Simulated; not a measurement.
## An added S started as a split pair with a S atom in rocksalt MgS, 65 atoms, charge 0

All numbers come from an electronic-structure code (PAW, plane waves, no spin–orbit coupling) at the single k point (¼, ¼, ¼) without its symmetry partners. The atoms were relaxed with PBEsol in a fixed cell; other functionals are single points on those atoms unless said otherwise. The valence top and gap of the host come from its small cell on a dense mesh, with the band extrema sought between the mesh points, lined up by the mean potential, PBEsol gap 2.73 eV, HSE06 (atoms relaxed with HSE06) gap 3.83 eV.

Cell: a = 10.364 Å, b = 10.364 Å, c = 10.364 Å, α = 90.00°, β = 90.00°, γ = 90.00°.

Nearest atoms after relaxation, from the placed atom (for vacancies from the middle of the vacant sites): S at 2.00 Å, Mg at 2.36 Å, Mg at 2.38 Å, Mg at 2.38 Å, S at 3.04 Å, S at 3.04 Å, S at 3.08 Å, Mg at 3.46 Å.

Chemical potentials μ are those of reference phases of the elements at zero temperature by the same functional (the usual solids, diamond for C, grey Sn, and the molecules H2, N2, O2, F2, Cl2, Br2 and S8).

```
functional  E(defect) − E(host) − Σ nμ + q·E_VBM (eV)  monopole (eV)  alignment (eV)  formation energy at E_F = VBM (eV)  moment (μB)              wall time, shared host
    PBEsol                                       2.37           0.00            0.00                                2.37  0 (no spin)  4.8 s on NVIDIA GB200 (relaxation)
```

(1) Estimate the formation energy and moment that HSE06 (atoms relaxed with HSE06) gives on these atoms.

HSE06 (atoms relaxed with HSE06) one-electron levels near the gap (the ten most localised at most), from the host's valence top:

```csv
level (eV),spin,filling,atoms sharing it,element of the atom with most weight
-0.29,both,2.00,38.8,spread
-0.20,both,2.00,30.8,spread
-0.18,both,2.00,30.8,spread
0.04,both,2.00,34.8,spread
0.05,both,2.00,37.7,spread
0.21,both,2.00,11.5,S
0.37,both,2.00,8.2,S
```

All elements are taken at their own reference at once; growth conditions shift these energies, within the limits that competing phases set.

One k point and a cell of this size can leave errors of several tenths of an eV in such numbers.

Results:

(1) 2.68 eV at E_F = VBM, moment 0 (no spin).
